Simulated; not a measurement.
# Be started in the widest void in zincblende BAs, 65 atoms, charge +2

These are results of DFT, PBEsol, PAW, plane waves, not measurements.

Command:

```sh
dft run in.yaml --threads 8 --pin off --max-ram 118750MiB --runs-dir r --events-out ev --progress --plain --backend cuda --devices 0, --max-vram 170GiB
```

The input less its lattice and atoms:

```yaml
crystal:
  symmetry: { detect: false }
kpoints:
  mp_grid: { grid: [1, 1, 1], shift: [0.25, 0.25, 0.25] }
hamiltonian:
  xc: pbesol
total_charge: 2
scf:
  occupations: { method: fermi_dirac, width: 0.01 }
relax:
  f_tol: 0.03
  max_steps: 80
  escape_saddle: false
  adjacent_minimum: "off"
output:
  forces: true
  eigenvalues: true
  populations: true
  charged_corrections: { epsilon: 9.8 }
```

Start:

```xyz
65
Lattice="9.5358 0.0000 0.0000 0.0000 9.5358 0.0000 0.0000 0.0000 9.5358" Properties=species:S:1:pos:R:3 pbc="T T T"
B     0.0250    0.0014    0.0059
B     0.0175    0.0184    4.8054
B     9.5280    4.7785    9.5305
B     0.0337    4.7768    4.7660
B     4.7749    9.5071    9.5103
B     4.7751    0.0009    4.7570
B     4.7495    4.7799    0.0190
B     4.7405    4.7463    4.7920
B     2.4248    2.3789    0.0090
B     2.3695    2.3639    4.7879
B     2.3774    7.1328    9.5316
B     2.3789    7.1799    4.7925
B     7.1294    2.3866    9.5230
B     7.1669    2.3770    4.7422
B     7.1688    7.1663    0.0094
B     7.1193    7.1708    4.7856
B     2.3891    0.0079    2.3962
B     2.3643    9.5288    7.1654
B     2.3476    4.7816    2.4062
B     2.4181    4.7433    7.1011
B     7.1030    0.0452    2.3855
B     7.1584    0.0041    7.1452
B     7.1419    4.7498    2.4268
B     7.1595    4.7495    7.1571
B     0.0023    2.3740    2.4365
B     9.5355    2.3367    7.1309
B     9.5347    7.1815    2.3918
B     9.5076    7.1428    7.1279
B     4.7713    2.3411    2.3486
B     4.7519    2.4192    7.1398
B     4.7725    7.1670    2.4352
B     4.8004    7.1522    7.1735
As    1.2014    1.1846    1.1738
As    1.1708    1.1903    5.9654
As    1.1821    5.9414    1.2007
As    1.1685    5.9964    5.9920
As    5.9892    1.1489    1.1640
As    5.9468    1.1791    5.9640
As    5.9963    5.9525    1.2545
As    5.9396    5.9997    5.9519
As    3.5956    3.5737    1.1948
As    3.5847    3.5574    5.9605
As    3.5507    8.3502    1.1963
As    3.5626    8.3311    5.9807
As    8.3486    3.5838    1.1815
As    8.3253    3.6206    5.9698
As    8.3484    8.3414    1.1928
As    8.3046    8.3128    5.9529
As    3.5562    1.2015    3.5622
As    3.5554    1.2008    8.3359
As    3.5792    5.9603    3.5781
As    3.5737    5.9881    8.3678
As    8.3230    1.1753    3.5598
As    8.3578    1.1770    8.3728
As    8.3358    5.9722    3.5823
As    8.3243    5.9541    8.3439
As    1.1769    3.6014    3.5868
As    1.1822    3.5969    8.3630
As    1.1953    8.3575    3.5289
As    1.1668    8.3295    8.3509
As    5.9542    3.5970    3.5572
As    5.9706    3.5658    8.3502
As    5.9758    8.3633    3.5725
As    5.9635    8.3527    8.3385
Be    4.7551    4.7798    7.1359
```

Steps:

```tsv
step	energy less the first (eV)	largest force component (eV/Å)
start	0.000	1.957
1	-1.215	0.517
2	-1.331	0.339
3	-1.371	0.085
4	-1.375	0.020
```

A structure on the way, about -1.33 eV from the start:

```xyz
65
Lattice="9.5358 0.0000 0.0000 0.0000 9.5358 0.0000 0.0000 0.0000 9.5358" Properties=species:S:1:pos:R:3 pbc="T T T"
B     9.5335    0.0028    0.0002
B     9.5186    9.5280    4.7498
B     0.0120    4.7664    0.0048
B     9.5325    4.7701    4.7764
B     4.7679    0.0086    0.0062
B     4.7593    0.0052    4.7750
B     4.7756    4.7796    0.0468
B     4.7575    4.7618    4.8005
B     2.3802    2.3767    0.0072
B     2.2838    2.2952    4.6783
B     2.3527    7.1879    0.0414
B     2.3779    7.1548    4.7741
B     7.1781    2.3569    0.0343
B     7.1502    2.3881    4.7712
B     7.1616    7.1632    0.0152
B     7.1961    7.2088    4.7255
B     2.3665    9.5207    2.3732
B     2.3806    0.0030    7.1503
B     2.3851    4.7674    2.3962
B     2.3814    4.7552    7.1469
B     7.1454    0.0076    2.3886
B     7.1447    0.0106    7.1529
B     7.1476    4.7696    2.4056
B     7.1859    4.7917    7.1611
B     9.5178    2.3717    2.3733
B     9.5305    2.3843    7.1497
B     0.0027    7.1556    2.3839
B     0.0107    7.1509    7.1559
B     4.7619    2.3903    2.3963
B     4.7496    2.3829    7.1469
B     4.7657    7.1498    2.4102
B     4.7751    7.1784    7.1623
As    1.1903    1.1870    1.1908
As    1.1551    1.1606    5.9615
As    1.1909    5.9584    1.2113
As    1.2000    5.9667    5.9568
As    5.9540    1.1979    1.2121
As    5.9598    1.2083    5.9585
As    5.9793    5.9817    1.2256
As    6.0446    6.0296    5.9346
As    3.5631    3.5660    1.2011
As    3.4477    3.4520    5.8575
As    3.5907    8.3489    1.2097
As    3.5709    8.3443    5.9595
As    8.3455    3.5933    1.2048
As    8.3449    3.5689    5.9577
As    8.3531    8.3547    1.2017
As    8.3592    8.3577    5.9777
As    3.5719    1.1619    3.5478
As    3.5672    1.1982    8.3563
As    3.5703    5.9642    3.6092
As    3.5584    5.9969    8.3999
As    8.3314    1.2032    3.5763
As    8.3499    1.1908    8.3452
As    8.3610    5.9656    3.5728
As    8.3722    5.9778    8.3725
As    1.1499    3.5855    3.5487
As    1.1973    3.5621    8.3572
As    1.1940    8.3408    3.5783
As    1.1886    8.3590    8.3492
As    5.9582    3.5802    3.6024
As    5.9953    3.5757    8.3944
As    5.9560    8.3678    3.5801
As    5.9763    8.3573    8.3672
Be    4.6977    4.7207    7.0353
```

End:

```
B As Be
1.0
     9.53576    0.00000    0.00000
     0.00000    9.53576    0.00000
     0.00000    0.00000    9.53576
B As Be
32 32 1
Direct
  0.99962 0.00020 0.00085
  0.99890 0.99936 0.49913
  0.00017 0.50020 0.00007
  0.99967 0.50005 0.50070
  0.49977 0.00060 0.00008
  0.49955 0.00019 0.50070
  0.50019 0.50072 0.00215
  0.49918 0.49959 0.50020
  0.24947 0.24993 0.00062
  0.24175 0.24230 0.49243
  0.24452 0.75530 0.00546
  0.24949 0.75043 0.50012
  0.75470 0.24509 0.00539
  0.74998 0.24996 0.50012
  0.75040 0.75086 0.00102
  0.75456 0.75513 0.49538
  0.24837 0.99937 0.24960
  0.25005 0.00018 0.75026
  0.25002 0.50007 0.25029
  0.24960 0.49961 0.74985
  0.75016 0.00016 0.25039
  0.74937 0.00059 0.75047
  0.74936 0.50022 0.25075
  0.75162 0.50074 0.75087
  0.99891 0.24888 0.24961
  0.99970 0.25046 0.75025
  0.99962 0.75063 0.25038
  0.00018 0.74983 0.75047
  0.49957 0.25049 0.25029
  0.49914 0.24998 0.74983
  0.49976 0.74986 0.25079
  0.50024 0.75197 0.75090
  0.12463 0.12512 0.12525
  0.12243 0.12288 0.62584
  0.12376 0.62520 0.12697
  0.12514 0.62595 0.62484
  0.62472 0.12425 0.12695
  0.62552 0.12559 0.62485
  0.62618 0.62668 0.12627
  0.63133 0.63170 0.62081
  0.37420 0.37470 0.12569
  0.36525 0.36560 0.61572
  0.37567 0.87643 0.12660
  0.37421 0.87553 0.62490
  0.87592 0.37612 0.12657
  0.87507 0.37466 0.62492
  0.87529 0.87579 0.12599
  0.87589 0.87633 0.62638
  0.37516 0.12291 0.37304
  0.37417 0.12557 0.87618
  0.37417 0.62595 0.37575
  0.36990 0.63214 0.88220
  0.87461 0.12509 0.37532
  0.87622 0.12430 0.87535
  0.87619 0.62518 0.37449
  0.87569 0.62663 0.87689
  0.12241 0.37571 0.37303
  0.12512 0.37461 0.87615
  0.12460 0.87506 0.37533
  0.12377 0.87682 0.87537
  0.62551 0.37461 0.37572
  0.63158 0.37051 0.88206
  0.62467 0.87675 0.37448
  0.62615 0.87610 0.87687
  0.49482 0.49566 0.74696
```

The calculation finished and met its thresholds.

Time: 3.9 s of wall time on one NVIDIA GB200 with 8 processor threads, on a host shared with other runs; peak host memory 1.9 GiB.

Problem. How much energy did the relaxation gain, and which atom moved most?

Solution. 1.38 eV in 4 steps, from a start with small random displacements (neighbours that lie too close to an added atom are first pushed off); atom 42 (As) moved 0.15 Å, the median atom 0.04 Å (drift of the whole cell removed).

The one k point has no symmetry partners, which can distort the end along one axis.
